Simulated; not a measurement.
# The I–V curve of a TiC/AlN/TiC junction, part 2 of 4

Wanted: I(V) for TiC/AlN/TiC. Both electrodes are TiC rock salt(001); the barrier is AlN zinc blende(001) (N and N faces). In the first transport cell, after relaxation, the nearest pair of electrode and barrier is Ti–N at 2.24 Å, at a slant, at the lower face and Ti–N at 2.22 Å, at a slant, at the upper one. All share a net of side 3.111 Å, which strains the lower electrode by +1.6 % and the barrier by +0.0 %, against typed lattice constants near PBE's. The first steps treat the bulk electrodes alone.

PBE DFT, plane waves, PAW files (the session's first sound run).

So far: The structure; The strained electrode.

### 3. Relaxing the interfaces

System of this step: TiC/AlN/TiC. The cell holds 25 atoms: 8 C, 8 Ti, 5 N and 4 Al. Cell: a = 3.111 Å, b = 3.111 Å, c = 41.194 Å, α = 90.0°, β = 90.0°, γ = 90.0°. Vacuum lies along c.

Tunnelling depends exponentially on distance, so the interfaces are relaxed first. A short slab in vacuum serves: only the barrier and the layers next to it are taken over, and later cells can add or drop layers in the barrier's middle. The dipole correction removes the field that unlike faces would set up across the vacuum.

input.yaml

```yaml
crystal:
  lattice:
    - [3.111, 0.0, 0.0]
    - [0.0, 3.111, 0.0]
    - [0.0, 0.0, 41.1939946238]
  atoms:
    - { symbol: C, position: [0.5, 0.5, 0.1942030646] }
    - { symbol: Ti, position: [0.0, 0.0, 0.1942030646] }
    - { symbol: C, position: [0.0, 0.0, 0.2461677644] }
    - { symbol: Ti, position: [0.5, 0.5, 0.2461677644] }
    - { symbol: C, position: [0.5, 0.5, 0.2981324641] }
    - { symbol: Ti, position: [0.0, 0.0, 0.2981324641] }
    - { symbol: C, position: [0.0, 0.0, 0.3500971639] }
    - { symbol: Ti, position: [0.5, 0.5, 0.3500971639] }
    - { symbol: "N", position: [0.5, 0.0, 0.3931818299] }
    - { symbol: Al, position: [0.5, 0.5, 0.4198863724] }
    - { symbol: "N", position: [0.0, 0.5, 0.4465909149] }
    - { symbol: Al, position: [0.0, 0.0, 0.4732954575] }
    - { symbol: "N", position: [0.5, 0.0, 0.5] }
    - { symbol: Al, position: [0.5, 0.5, 0.5267045425] }
    - { symbol: "N", position: [0.0, 0.5, 0.5534090851] }
    - { symbol: Al, position: [0.0, 0.0, 0.5801136276] }
    - { symbol: "N", position: [0.5, 0.0, 0.6068181701] }
    - { symbol: C, position: [0.0, 0.0, 0.6499028361] }
    - { symbol: Ti, position: [0.5, 0.5, 0.6499028361] }
    - { symbol: C, position: [0.5, 0.5, 0.7018675359] }
    - { symbol: Ti, position: [0.0, 0.0, 0.7018675359] }
    - { symbol: C, position: [0.0, 0.0, 0.7538322356] }
    - { symbol: Ti, position: [0.5, 0.5, 0.7538322356] }
    - { symbol: C, position: [0.5, 0.5, 0.8057969354] }
    - { symbol: Ti, position: [0.0, 0.0, 0.8057969354] }
kpoints:
  mp_grid: { grid: [8, 8, 1] }
scf:
  occupations: { method: fermi_dirac, width: 0.1 }
  max_iter: 150
hamiltonian:
  xc: pbe
efield:
  axis: 3
  dipole_correction: true
relax:
  f_tol: 0.04
  max_steps: 60
output:
  forces: true
```

Launch:

```sh
$ dft run input.yaml --threads 4 --pin off --max-ram 16384MiB --backend cpu --events-out ev --progress --plain --runs-dir out
```

Numbers of over 12 decimals in the logs are rounded to 6 here.

The log of the run:

```text
[...]
Crystal: 25 atoms, lattice volume = 398.689 Å³
Basis set: ecut = 420 eV, 7849 PW (Γ), exchange–correlation on 48×48×576 points (8 copies of the dense FFT grid, shifted against one another)
Bands: 108, of which v1, the nominal top of the filled ones, is band 83 counted from 1 (82 counted from 0)
Symmetry: 4 space group operations
[...]
k-points: 25 of 64
[...]
SCF iter   1: F=—  HF=-26091.219894 eV  |F-HF|=—  |Δ(HF+E_count)|=         —  Δρ=7.69e-3  dr2=8.42e-1  ethr=1.77e-3  p=-0.006 e·Å  D=-2.83e-3 V/Å  ΔV_dip=0.12 eV  dr2_dipole=2.30e-1  V_vac-E_F(+/−)=4.29/4.17 eV  ⟨swp⟩=8.1  Hψ=11935  notcnv=0  defer=20
efield: sawtooth ramp at fractional position 0.9500 (placed from the atoms, in the widest stretch of the axis that holds none; the zero of the levels goes with the place), width 0.1000; the density the first Hamiltonian is built on has a dipole p = -0.006 e·Å; the dipole correction subtracts the counter field D = -2.83e-3 V/Å, which shifts the + side's vacuum level by +0.12 eV against the − side's; the planar-averaged density in the ramp window peaks in size at 6.3e-5 e/Å³
[...]
SCF iter   2: F=—  HF=-26091.201859 eV  |F-HF|=—  |Δ(HF+E_count)|=   1.80e-2  Δρ=5.22e-3  dr2=2.62e-1  ethr=5.11e-4  p=-0.003 e·Å  D=-1.54e-3 V/Å  ΔV_dip=0.06 eV  dr2_dipole=1.17e-2  V_vac-E_F(+/−)=4.09/4.02 eV  ⟨swp⟩=2.3  Hψ=3790  notcnv=0  defer=120
[...]
SCF iter   7: F=-26091.179441 eV  HF=-26091.179455 eV  |F-HF|=1.31e-5  |Δ(HF+E_count)|=   1.46e-5  Δρ=5.12e-5  dr2=1.82e-5  ethr=2.42e-8  p=-0.003 e·Å  D=-1.45e-3 V/Å  ΔV_dip=0.06 eV  dr2_dipole=5.62e-7  V_vac-E_F(+/−)=4.09/4.03 eV  ⟨swp⟩=3.2  Hψ=9760  notcnv=0
SCF 1 converged in 7 iterations: F = -26091.179441 eV  dr2 = 1.82e-5
[...]
relax step   1: F+E_penalty+E_count = -26091.17944145 eV  Δ(F+E_penalty+E_count) = +0.000e0 eV  max|allowed force component| = 2.008e0 eV/Å  Δτ_max = 0.0000 Å  (7 SCF iters, dr2 threshold 4.00e-5 eV, accepted)
[...]
SCF iter   1: F=—  HF=-26091.722576 eV  |F-HF|=—  |Δ(HF+E_count)|=         —  Δρ=1.36e-2  dr2=9.43e-1  ethr=5.63e-4  p=-0.003 e·Å  D=-1.45e-3 V/Å  ΔV_dip=0.06 eV  dr2_dipole=5.02e-5  V_vac-E_F(+/−)=4.09/4.03 eV  ⟨swp⟩=1.4  Hψ=10623  notcnv=0  defer=85
efield: sawtooth ramp at fractional position 0.9500 (handed on by an earlier solve), width 0.1000; the density the first Hamiltonian is built on has a dipole p = -0.003 e·Å; the dipole correction subtracts the counter field D = -1.45e-3 V/Å, which shifts the + side's vacuum level by +0.06 eV against the − side's; the planar-averaged density in the ramp window peaks in size at 1.1e-5 e/Å³
[...]
SCF iter   2: F=—  HF=-26091.742165 eV  |F-HF|=—  |Δ(HF+E_count)|=   1.96e-2  Δρ=1.02e-2  dr2=6.54e-1  ethr=5.63e-4  p=0.002 e·Å  D=8.56e-4 V/Å  ΔV_dip=-0.04 eV  dr2_dipole=4.21e-4  V_vac-E_F(+/−)=4.24/4.28 eV  ⟨swp⟩=2.7  Hψ=4968  notcnv=0  defer=85
[...]
SCF iter   7: F=-26091.601449 eV  HF=-26091.601480 eV  |F-HF|=3.03e-5  |Δ(HF+E_count)|=   1.35e-6  Δρ=6.63e-5  dr2=3.79e-5  ethr=6.06e-8  p=-0.002 e·Å  D=-7.52e-4 V/Å  ΔV_dip=0.03 eV  dr2_dipole=1.11e-6  V_vac-E_F(+/−)=4.49/4.46 eV  ⟨swp⟩=3.0  Hψ=9822  notcnv=0
SCF 2 converged in 7 iterations: F = -26091.601449 eV  dr2 = 3.79e-5
[...]
relax step   2: F+E_penalty+E_count = -26091.60144926 eV  Δ(F+E_penalty+E_count) = -4.220e-1 eV  max|allowed force component| = 5.291e-1 eV/Å  Δτ_max = 0.1904 Å  (7 SCF iters, dr2 threshold 1.00e-4 eV, accepted)
SCF iter   1: F=—  HF=-26091.655624 eV  |F-HF|=—  |Δ(HF+E_count)|=         —  Δρ=3.38e-3  dr2=2.19e-1  ethr=3.21e-4  p=-0.002 e·Å  D=-7.52e-4 V/Å  ΔV_dip=0.03 eV  dr2_dipole=4.91e-2  V_vac-E_F(+/−)=4.49/4.46 eV  ⟨swp⟩=3.2  Hψ=5404  notcnv=0  defer=112
[...]
SCF iter   7: F=-26091.643571 eV  HF=-26091.643578 eV  |F-HF|=7.13e-6  |Δ(HF+E_count)|=   3.98e-6  Δρ=3.08e-5  dr2=8.74e-6  ethr=1.06e-8  p=-0.003 e·Å  D=-1.27e-3 V/Å  ΔV_dip=0.05 eV  dr2_dipole=1.01e-6  V_vac-E_F(+/−)=4.44/4.38 eV  ⟨swp⟩=3.0  Hψ=9590  notcnv=0
SCF 3 converged in 7 iterations: F = -26091.643571 eV  dr2 = 8.74e-6
relax step   3: F+E_penalty+E_count = -26091.64357133 eV  Δ(F+E_penalty+E_count) = -4.212e-2 eV  max|allowed force component| = 3.731e-1 eV/Å  Δτ_max = 0.0505 Å  (7 SCF iters, dr2 threshold 1.75e-5 eV, accepted)
[...]
relax step   4: F+E_penalty+E_count = -26091.65063208 eV  Δ(F+E_penalty+E_count) = -7.061e-3 eV  max|allowed force component| = 3.735e-1 eV/Å  Δτ_max = 0.0205 Å  (7 SCF iters, dr2 threshold 9.66e-6 eV, accepted)
[...]
relax step   5: F+E_penalty+E_count = -26091.66543216 eV  Δ(F+E_penalty+E_count) = -1.480e-2 eV  max|allowed force component| = 6.672e-2 eV/Å  Δτ_max = 0.0211 Å  (6 SCF iters, dr2 threshold 6.93e-5 eV, accepted)
SCF iter   1: F=—  HF=-26091.666140 eV  |F-HF|=—  |Δ(HF+E_count)|=         —  Δρ=4.98e-4  dr2=3.79e-3  ethr=5.31e-5  p=-0.002 e·Å  D=-9.06e-4 V/Å  ΔV_dip=0.04 eV  dr2_dipole=1.89e-4  V_vac-E_F(+/−)=4.46/4.42 eV  ⟨swp⟩=1.8  Hψ=3784  notcnv=0  defer=116
[...]
SCF iter   7: F=-26091.666002 eV  HF=-26091.666002 eV  |F-HF|=5.66e-8  |Δ(HF+E_count)|=   4.27e-8  Δρ=2.55e-6  dr2=7.18e-8  ethr=6.06e-11  p=-0.002 e·Å  D=-9.24e-4 V/Å  ΔV_dip=0.04 eV  dr2_dipole=2.18e-8  V_vac-E_F(+/−)=4.46/4.42 eV  ⟨swp⟩=4.7  Hψ=8279  notcnv=0
SCF 6 converged in 7 iterations: F = -26091.666002 eV  dr2 = 7.18e-8
relax step   6: F+E_penalty+E_count = -26091.66600151 eV  Δ(F+E_penalty+E_count) = -5.694e-4 eV  max|allowed force component| = 2.680e-2 eV/Å  Δτ_max = 0.0068 Å  (7 SCF iters, accepted)
SCF converged after 7 iterations
Free energy (F): -26091.666002 eV
[...]
Internal energy: -26091.477751 eV  (E = F + TS)
E sigma→0 (E₀):  -26091.571876 eV
Entropy (-TS):   -0.188250 eV (-7.530 meV/atom)
Fermi energy:    6.380575 eV
Dipole field:    D = -0.000784 V/Å  (p = -0.001727 e·Å, saw-weighted, corrected)
Work function:   Φ+ = 4.4599 eV   Φ− = 4.4276 eV
Levels:          The Fermi level and band energies are counted from a zero that moves with the ramp; work functions are not
[...]
--- Forces (eV/Å), atoms counted from 1 ---
  atom   1  C      0.00000000     0.00000000    -0.00259762
  atom   2  Ti     0.00000000     0.00000000     0.01013425
  atom   3  C      0.00000000     0.00000000     0.00181053
  atom   4  Ti     0.00000000     0.00000000    -0.00179021
  atom   5  C      0.00000000     0.00000000     0.00136374
  atom   6  Ti     0.00000000     0.00000000    -0.01034325
  atom   7  C      0.00000000     0.00000000     0.00852727
  atom   8  Ti     0.00000000     0.00000000    -0.02679428
  atom   9  N      0.00000000     0.00000000     0.00449730
  atom  10  Al     0.00000000     0.00000000     0.02559701
  atom  11  N      0.00000000     0.00000000    -0.00598226
  atom  12  Al     0.00000000     0.00000000    -0.00374433
  atom  13  N      0.00000000     0.00000000    -0.00213055
  atom  14  Al     0.00000000     0.00000000    -0.00187021
  atom  15  N      0.00000000     0.00000000    -0.00798980
  atom  16  Al     0.00000000     0.00000000     0.00073180
  atom  17  N      0.00000000     0.00000000     0.01300276
  atom  18  C      0.00000000     0.00000000     0.01211284
  atom  19  Ti     0.00000000     0.00000000    -0.01356916
  atom  20  C      0.00000000     0.00000000     0.00641583
  atom  21  Ti     0.00000000     0.00000000    -0.00165336
  atom  22  C      0.00000000     0.00000000     0.00165127
  atom  23  Ti     0.00000000     0.00000000    -0.00295298
  atom  24  C      0.00000000     0.00000000     0.00128001
  atom  25  Ti     0.00000000     0.00000000    -0.00558996
  max |Σ_I F_I| component: 1.17e-4 eV/Å
--- Relaxed structure (6 steps of the walk, 6 accepted, 0 SCFs on fresh bases) ---
  F+E_penalty+E_count = -26091.66600151 eV   max|allowed force component| = 2.680e-2 eV/Å
  atoms:
    - { symbol: C, position: [0.5, 0.5, 0.196689] }
    - { symbol: Ti, position: [0.0, 0.0, 0.199419] }
    - { symbol: C, position: [0.0, 0.0, 0.249415] }
    - { symbol: Ti, position: [0.5, 0.5, 0.249978] }
    - { symbol: C, position: [0.5, 0.5, 0.301524] }
    - { symbol: Ti, position: [0.0, 0.0, 0.301364] }
    - { symbol: C, position: [0.0, 0.0, 0.352355] }
    - { symbol: Ti, position: [0.5, 0.5, 0.353343] }
    - { symbol: N, position: [0.5, 0.0, 0.392466] }
    - { symbol: Al, position: [0.5, 0.5, 0.420233] }
    - { symbol: N, position: [0.0, 0.5, 0.446465] }
    - { symbol: Al, position: [0.0, 0.0, 0.473788] }
    - { symbol: N, position: [0.5, 0.0, 0.499906] }
    - { symbol: Al, position: [0.5, 0.5, 0.527263] }
    - { symbol: N, position: [0.0, 0.5, 0.553363] }
    - { symbol: Al, position: [0.0, 0.0, 0.580924] }
    - { symbol: N, position: [0.5, 0.0, 0.606218] }
    - { symbol: C, position: [0.0, 0.0, 0.648746] }
    - { symbol: Ti, position: [0.5, 0.5, 0.644609] }
    - { symbol: C, position: [0.5, 0.5, 0.698410] }
    - { symbol: Ti, position: [0.0, 0.0, 0.698705] }
    - { symbol: C, position: [0.0, 0.0, 0.750734] }
    - { symbol: Ti, position: [0.5, 0.5, 0.749919] }
    - { symbol: C, position: [0.5, 0.5, 0.803425] }
    - { symbol: Ti, position: [0.0, 0.0, 0.800736] }
```

The job ended after 2.4 min (4 threads of Arm Neoverse V2, shared host; peak memory 1.7 GiB; 9.2 min of CPU time).

This run has no spin polarisation although its electron count is odd.

Relaxation path:

| step | energy less that of the first step (eV) | largest force component (eV/Å) |
| --- | --- | --- |
| 1 | 0.0000 | 2.0082 |
| 2 | -0.4220 | 0.5291 |
| 3 | -0.4641 | 0.3731 |
| 4 | -0.4712 | 0.3735 |
| 5 | -0.4860 | 0.0667 |
| 6 | -0.4866 | 0.0268 |

Forces are held to the 4 operations that the run works with; a distortion that breaks them can't arise in this run.

The atoms that moved most (Å):

| atom | dx | dy | dz | length |
| --- | --- | --- | --- | --- |
| Ti19 | 0.000 | 0.000 | -0.218 | 0.218 |
| Ti2 | 0.000 | 0.000 | 0.215 | 0.215 |
| Ti25 | 0.000 | 0.000 | -0.208 | 0.208 |
| Ti23 | 0.000 | 0.000 | -0.161 | 0.161 |
| Ti4 | 0.000 | 0.000 | 0.157 | 0.157 |
| C20 | 0.000 | 0.000 | -0.142 | 0.142 |
| C5 | 0.000 | 0.000 | 0.140 | 0.140 |
| C3 | 0.000 | 0.000 | 0.134 | 0.134 |

The relaxed structure:

```cif
data_structure
_symmetry_space_group_name_H-M 'P 1'
_symmetry_Int_Tables_number 1
_cell_length_a 3.1110
_cell_length_b 3.1110
_cell_length_c 41.1940
_cell_angle_alpha 90.000
_cell_angle_beta 90.000
_cell_angle_gamma 90.000
_cell_volume 398.69
loop_
_atom_site_label
_atom_site_type_symbol
_atom_site_fract_x
_atom_site_fract_y
_atom_site_fract_z
_atom_site_occupancy
C1 C 0.50000 0.50000 0.19669 1
Ti2 Ti 0.00000 0.00000 0.19942 1
C3 C 0.00000 0.00000 0.24941 1
Ti4 Ti 0.50000 0.50000 0.24998 1
C5 C 0.50000 0.50000 0.30152 1
Ti6 Ti 0.00000 0.00000 0.30136 1
C7 C 0.00000 0.00000 0.35235 1
Ti8 Ti 0.50000 0.50000 0.35334 1
N9 N 0.50000 0.00000 0.39247 1
Al10 Al 0.50000 0.50000 0.42023 1
N11 N 0.00000 0.50000 0.44647 1
Al12 Al 0.00000 0.00000 0.47379 1
N13 N 0.50000 0.00000 0.49991 1
Al14 Al 0.50000 0.50000 0.52726 1
N15 N 0.00000 0.50000 0.55336 1
Al16 Al 0.00000 0.00000 0.58092 1
N17 N 0.50000 0.00000 0.60622 1
C18 C 0.00000 0.00000 0.64875 1
Ti19 Ti 0.50000 0.50000 0.64461 1
C20 C 0.50000 0.50000 0.69841 1
Ti21 Ti 0.00000 0.00000 0.69870 1
C22 C 0.00000 0.00000 0.75073 1
Ti23 Ti 0.50000 0.50000 0.74992 1
C24 C 0.50000 0.50000 0.80342 1
Ti25 Ti 0.00000 0.00000 0.80074 1
```

This step gave:

- free energy: -26091.6660 eV
- Fermi energy: 6.381 eV
- work function, upper face: 4.460 eV
- work function, lower face: 4.428 eV
- dipole along the normal: -0.001727 e·Å
- dipole field: -7.84e-4 V/Å

The largest force component on a free atom ends at 0.027 eV/Å. The work functions of the outer faces are 4.43 and 4.46 eV.

[end of part 2 of 4]

[Logs are printed without paths, hosts, clocks, repeated set-up lines and the standing remarks that a program may print on its own settings, such as how far it seeks lower states.]

[Hosts, paths, dates, database ids (printed as entryN), source tags and the programs' standing remarks are cut or masked in the printed files.]
